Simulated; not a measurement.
All cells: G0W0@PBE, plasmon-pole screening, hard PAW set made for 700 eV; response cutoff 200 eV, empty bands to 200 eV, primitive cells on a 4×4×4 mesh, the pole fitted at a frequency of each cell's own, no spin-orbit coupling. Band edges are those of the mesh. The mesh is coarse, the sums aren't at the basis limit and many cells are compressed or hypothetical, so the values aren't those of the ambient crystals.

Question: Order these cells by the G0W0 gap between the Kohn-Sham band edges, smallest first.
A.
```cif
data_structure
_symmetry_space_group_name_H-M 'P 1'
_symmetry_Int_Tables_number 1
_cell_length_a 2.8878
_cell_length_b 2.8878
_cell_length_c 2.8878
_cell_angle_alpha 60.000
_cell_angle_beta 60.000
_cell_angle_gamma 60.000
_cell_volume 17.03
loop_
_atom_site_label
_atom_site_type_symbol
_atom_site_fract_x
_atom_site_fract_y
_atom_site_fract_z
_atom_site_occupancy
Li1 Li 0.00000 0.00000 0.00000 1
H1 H 0.50000 0.50000 0.50000 1
```
B.
```
Hg F
1.0
     0.00000    2.75000    2.75000
     2.75000    0.00000    2.75000
     2.75000    2.75000    0.00000
Hg F
1 2
Direct
  0.00000 0.00000 0.00000
  0.25000 0.25000 0.25000
  0.75000 0.75000 0.75000
```
C.
```
Si
1.0
     0.00000    2.71550    2.71550
     2.71550    0.00000    2.71550
     2.71550    2.71550    0.00000
Si
2
Direct
  0.00000 0.00000 0.00000
  0.25000 0.25000 0.25000
```
D.
```cif
data_structure
_symmetry_space_group_name_H-M 'P 1'
_symmetry_Int_Tables_number 1
_cell_length_a 3.4295
_cell_length_b 3.4295
_cell_length_c 3.4295
_cell_angle_alpha 60.000
_cell_angle_beta 60.000
_cell_angle_gamma 60.000
_cell_volume 28.52
loop_
_atom_site_label
_atom_site_type_symbol
_atom_site_fract_x
_atom_site_fract_y
_atom_site_fract_z
_atom_site_occupancy
Os1 Os 0.00000 0.00000 0.00000 1
O1 O 0.25000 0.25000 0.25000 1
O2 O 0.75000 0.75000 0.75000 1
```
E.
```yaml
crystal:
  lattice:
    - [0.00000, 3.26000, 3.26000]
    - [3.26000, 0.00000, 3.26000]
    - [3.26000, 3.26000, 0.00000]
  atoms:
    - { symbol: K, position: [0.00000, 0.00000, 0.00000] }
    - { symbol: Br, position: [0.50000, 0.50000, 0.50000] }
```

Answer: C (1.15 eV), D (1.89 eV), B (2.79 eV), A (4.76 eV), E (7.07 eV).

Model cells at fixed atoms, which needn't be the relaxed known crystals. OsO2: open d or f shells are treated without spin polarisation, so the state needn't be the lowest. The mesh overscreens Si strongly, which shrinks the G0W0 correction.
